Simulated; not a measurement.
This input for ZrCu (CsCl-type structure) was spoiled on purpose:

```yaml
crystal:
  lattice:
    - [3.254034741, 0.0, 0.0]
    - [0.0, 3.254034741, 0.0]
    - [0.0, 0.0, 3.254034741]
  atoms:
    - { symbol: Zr, position: [0.0, 0.0, 0.0] }
    - { symbol: Cu, position: [0.5, 0.5, 0.5] }
basis:
  ecutwfc: 500
  ecutrho_ratio: 4
kpoints:
  mp_grid: { grid: [10, 10, 10] }
hamiltonian:
  xc: r2scan
  pseudopotentials: { kind: nc }
scf:
  occupations: { method: gaussian, width: 0.05 }
  max_iter: 60
output:
  forces: true
  stress: true
magnetization:
  spin_polarized: true
  spin_orbit: true
```

Launched as:
```sh
dft run input.yaml --threads 2 --pin off --max-ram 2662MiB --backend cpu --events-out ev --progress --plain --runs-dir out
```

Q: What is wrong with it?

A: Spin-orbit coupling on scalar files. Against the sound input: magnetization: {"spin_polarized": true, "spin_orbit": true}; hamiltonian.pseudopotentials: {"kind": "nc"} (the cap on iterations is only a precaution).

What the program printed:

```
Error: 2 input errors — fix all and re-run
  1. inconsistent input (magnetization.spin_orbit, magnetization.noncollinear): true requires noncollinear: true — spin–orbit coupling acts on 2-spinor wavefunctions; set both flags
  2. inconsistent input (magnetization.spin_orbit, hamiltonian.pseudopotentials.kind): true requires a fully-relativistic hamiltonian.pseudopotentials.kind (nc_fr or paw_fr), or kind: all_electron without datasets and paw, which then solves Dirac's equation on LAPW. paw_fr resolves this project's PAW files (source: dft) by j as it reads them
```

The input was refused before any iteration. Cost: 0.02 s on 2 threads of Arm Neoverse V2 (shared host), peak memory 0.031 GiB. The run before the change (r²SCAN, 500 eV, 10×10×10 mesh) gave:

```tsv
run	P (GPa)	gap on the mesh (eV)	cell moment (μB)	largest force component (eV/Å)
sound	0.0	metal	–	0.000
```

The start was a prototype's sites filled with these elements, not a measured cell.
